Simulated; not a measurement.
GaF: convergence with ecutfock ratio

Input of the first run (ecutfock ratio 1); the others differ in this setting and in those tied to it:

The input input.yaml:

```yaml
crystal:
  lattice:
    - [2.8876551, 0.0, 0.0]
    - [0.0, 2.8876551, 0.0]
    - [0.0, 0.0, 3.9161309]
  atoms:
    - { symbol: Ga, position: [0.0, 0.0, 0.0] }
    - { symbol: F, position: [0.5, 0.5, 0.5] }
hamiltonian:
  xc: hse06
  pseudopotentials: { kind: nc, source: spms }
kpoints:
  mp_grid: { grid: [5, 5, 4] }
scf:
  occupations: { method: gaussian, width: 0.05 }
  exx: { ecutfock_ratio: 1 }
output:
  forces: true
  stress: true
  eigenvalues: true
```

Potentials or basis: SPMS NC.

Launch:

```sh
$ dft run input.yaml --threads 2 --pin off --max-ram 5632MiB --backend cpu --events-out ev --progress --plain --runs-dir out
```

The cell was built by a generator and needn't be a form met in nature.

Hardware: 2 threads of Arm Neoverse V2, with other jobs on the host.

| ecutfock ratio | energy less the tightest run, at zero smearing (meV/atom) | pressure (GPa) | SCF cycles | CPU time (s) | peak memory (GiB) |
| --- | --- | --- | --- | --- | --- |
| 1 | -0.38 | -5.89 | 17 | 26 | 1.2 |
| 2 | 0.00 | -5.82 | 17 | 40 | 1.2 |
| 3 | 0.00 | -5.82 | 17 | 48 | 1.3 |
| 4 | 0.00 | -5.82 | 17 | 47 | 1.4 |

Against the tightest run, the energy stays within 1 meV/atom from 1 on; the pressure stays within 0.1 GPa from 1 on. The tightest run that finished is the yardstick and may itself not be fully converged.

Caveat, for the tightest run too: the k mesh is coarse (spacing up to 0.44 Å⁻¹), so the values aren't converged, least of all with exact exchange; odd divisions of the mesh miss points on the zone boundary, where band edges often lie, so the gap on the mesh can be too wide; the potentials were made for another functional, which shifts forces and pressure; the thresholds are loose for stress.
